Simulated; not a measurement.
**KCrSe₃: from a trial structure to a relaxed crystal**

Level of theory: DFT PBE, scalar-relativistic, plane waves, PAW. Cutoff 420 eV, Γ-centred k mesh, Gaussian smearing, collinear spin, first started from parallel moments.

KCrSe₃ was placed on the cubic perovskite structure type (Pm-3m, No. 221), with K in place of Sr, Cr in place of Ti, Se in place of O, at a guessed volume.

```
CELL_PARAMETERS angstrom
4.93436 0.00000 0.00000
0.00000 4.93436 0.00000
0.00000 0.00000 4.93436
ATOMIC_POSITIONS crystal
K 0.00000 0.00000 0.00000
Cr 0.50000 0.50000 0.50000
Se 0.00000 0.50000 0.50000
Se 0.50000 0.00000 0.50000
Se 0.50000 0.50000 0.00000
```

Cell and atoms relax at zero pressure; the relaxation can't lower the symmetry of the start.

The zero of energy is the elements' standard structures at the same level; no fitted shifts are applied.

Describe the relaxed structure.

It keeps Pm-3m (No. 221). The result still has the cubic perovskite structure. Conventional cell: a = 4.978 Å. K is coordinated by 12 Se at 3.52 Å; around Cr lie 6 Se at 2.49 Å; Se has 2 Cr at 2.49 Å.

```cif
data_structure
_symmetry_space_group_name_H-M 'Pm-3m'
_symmetry_Int_Tables_number 221
_cell_length_a 4.9782
_cell_length_b 4.9782
_cell_length_c 4.9782
_cell_angle_alpha 90.000
_cell_angle_beta 90.000
_cell_angle_gamma 90.000
_cell_volume 123.37
loop_
_atom_site_label
_atom_site_type_symbol
_atom_site_symmetry_multiplicity
_atom_site_Wyckoff_symbol
_atom_site_fract_x
_atom_site_fract_y
_atom_site_fract_z
_atom_site_occupancy
K1 K 1 a 0.00000 0.00000 0.00000 1
Cr1 Cr 1 b 0.50000 0.50000 0.50000 1
Se1 Se 3 c 0.00000 0.50000 0.50000 1
```

What are its volume, energy, gap and moment?

The volume per atom is 24.67 Å³, the density is 4.41 g/cm³ and the energy over the elements is -0.38 eV/atom. The gap on the 8×8×8 mesh is 0 eV (a metal), the net moment per atom is 0.37 μB and the largest site moment is 2.49 μB.

The final run used a 8×8×8 mesh on its 5-atom cell and 0.10 eV smearing. For metals, differences of a few meV/atom aren't resolved. Symmetry constrained the relaxation, so the result can be a saddle point.

Cost: 2 runs of about 2.6 core-minutes in all, on Arm Neoverse V2 (shared hosts).